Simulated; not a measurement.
Input and steps of a relaxation of cell and atoms on AlB3P4 as one 8-atom ordering (I-42m) on the zincblende lattice (r2SCAN). It starts from the PBE minimum.

```yaml
crystal:
  lattice:
    - [-2.4047718381, 2.4047718381, 4.7802155253]
    - [2.4047718381, -2.4047718381, 4.7802155253]
    - [2.4047718381, 2.4047718381, -4.7802155253]
  atoms:
    - { symbol: B, position: [0.75, 0.25, 0.5] }
    - { symbol: P, position: [0.1426650716, 0.5882228363, 0.0] }
    - { symbol: B, position: [0.5, 0.5, 0.0] }
    - { symbol: P, position: [0.8573349284, 0.8573349284, 0.4455577647] }
    - { symbol: B, position: [0.25, 0.75, 0.5] }
    - { symbol: P, position: [0.5882228363, 0.1426650716, 0.0] }
    - { symbol: Al, position: [0.0, 0.0, 0.0] }
    - { symbol: P, position: [0.4117771637, 0.4117771637, 0.5544422353] }
kpoints:
  mp_grid: { grid: [8, 8, 8] }
hamiltonian:
  xc: r2scan
scf:
  occupations: { method: fermi_dirac, width: 0.02 }
relax:
  f_tol: 0.005
  cell: {}
```

The trajectory has 5 recorded frames, each with fractional positions and then forces in eV/Å along x, y and z. Some frames, the last among them, repeat a geometry solved again on a basis re-selected at its cell; pressure is positive in compression.

Step 1: energy 0.0 meV/atom from step 1, largest force component 0.108 eV/Å, pressure -1.10 GPa; a = 5.867 Å, b = 5.867 Å, c = 5.867 Å, α = 131.60°, β = 131.60°, γ = 70.86°
```
B  0.7500 0.2500 0.5000     0.000   0.000   0.000
P  0.1427 0.5882 0.0000     0.082  -0.082   0.108
B  0.5000 0.5000 0.0000     0.000   0.000   0.000
P  0.8573 0.8573 0.4456     0.082   0.082  -0.108
B  0.2500 0.7500 0.5000     0.000   0.000   0.000
P  0.5882 0.1427 0.0000    -0.082   0.082   0.108
Al 0.0000 0.0000 0.0000     0.000   0.000   0.000
P  0.4118 0.4118 0.5544    -0.082  -0.082  -0.108
```

Question: Estimate where the relaxation ends.

Answer:
Step 2: energy -0.6 meV/atom from step 1, largest force component 0.017 eV/Å, pressure -0.30 GPa; a = 5.858 Å, b = 5.858 Å, c = 5.858 Å, α = 131.63°, β = 131.63°, γ = 70.82°
```
B  0.7500 0.2500 0.5000     0.000   0.000   0.000
P  0.1424 0.5894 0.0000     0.000   0.000  -0.017
B  0.5000 0.5000 0.0000     0.000   0.000   0.000
P  0.8576 0.8576 0.4471     0.000   0.000   0.017
B  0.2500 0.7500 0.5000     0.000   0.000   0.000
P  0.5894 0.1424 0.0000     0.000   0.000  -0.017
Al 0.0000 0.0000 0.0000     0.000   0.000   0.000
P  0.4106 0.4106 0.5529     0.000   0.000   0.017
```

Step 3: energy -0.6 meV/atom from step 1, largest force component 0.009 eV/Å, pressure +0.03 GPa; a = 5.851 Å, b = 5.851 Å, c = 5.851 Å, α = 131.59°, β = 131.59°, γ = 70.88°
```
B  0.7500 0.2500 0.5000     0.000   0.000   0.000
P  0.1423 0.5893 0.0000    -0.004   0.004   0.009
B  0.5000 0.5000 0.0000     0.000   0.000   0.000
P  0.8577 0.8577 0.4471    -0.004  -0.004  -0.009
B  0.2500 0.7500 0.5000     0.000   0.000   0.000
P  0.5893 0.1423 0.0000     0.004  -0.004   0.009
Al 0.0000 0.0000 0.0000     0.000   0.000   0.000
P  0.4107 0.4107 0.5529     0.004   0.004  -0.009
```

Step 4: energy -0.6 meV/atom from step 1, largest force component 0.001 eV/Å, pressure +0.01 GPa; a = 5.853 Å, b = 5.853 Å, c = 5.853 Å, α = 131.62°, β = 131.62°, γ = 70.83°
```
B  0.7500 0.2500 0.5000     0.000   0.000   0.000
P  0.1423 0.5893 0.0000     0.001  -0.001   0.000
B  0.5000 0.5000 0.0000     0.000   0.000   0.000
P  0.8577 0.8577 0.4470     0.001   0.001   0.000
B  0.2500 0.7500 0.5000     0.000   0.000   0.000
P  0.5893 0.1423 0.0000    -0.001   0.001   0.000
Al 0.0000 0.0000 0.0000     0.000   0.000   0.000
P  0.4107 0.4107 0.5530    -0.001  -0.001   0.000
```

Step 5: energy -0.6 meV/atom from step 1, largest force component 0.001 eV/Å, pressure +0.01 GPa; a = 5.853 Å, b = 5.853 Å, c = 5.853 Å, α = 131.62°, β = 131.62°, γ = 70.83°
```
B  0.7500 0.2500 0.5000     0.000   0.000   0.000
P  0.1423 0.5893 0.0000     0.001  -0.001   0.000
B  0.5000 0.5000 0.0000     0.000   0.000   0.000
P  0.8577 0.8577 0.4470     0.001   0.001   0.000
B  0.2500 0.7500 0.5000     0.000   0.000   0.000
P  0.5893 0.1423 0.0000    -0.001   0.001   0.000
Al 0.0000 0.0000 0.0000     0.000   0.000   0.000
P  0.4107 0.4107 0.5530    -0.001  -0.001   0.000
```

The walk took 4 steps, besides SCFs solved again on a fresh basis, and changed the volume by -0.7 %. The last SCF, on a fresh basis, lies 0.6 meV an atom below the first. Final cell: space group I-42m (No. 121), tetragonal; a = 4.797 Å, c = 9.541 Å in the conventional setting, 13.72 Å³ an atom. B has 4 P at 2.03 Å; P has 3 B at 1.98–2.03 Å and 1 Al at 2.27 Å; B has 4 P at 1.98 Å; Al has 4 P at 2.27 Å.

Command: `dft run input.yaml --threads 4 --pin off --max-ram 6451MiB --backend cpu --events-out ev --progress --plain --runs-dir out`. Wall time 32 s on 4 threads of Arm Neoverse V2 (shared host), load about 0.7 per core; peak host memory 0.79 GiB.

The calculation is spin-unpolarised, and the structure need not be a phase that has been made.
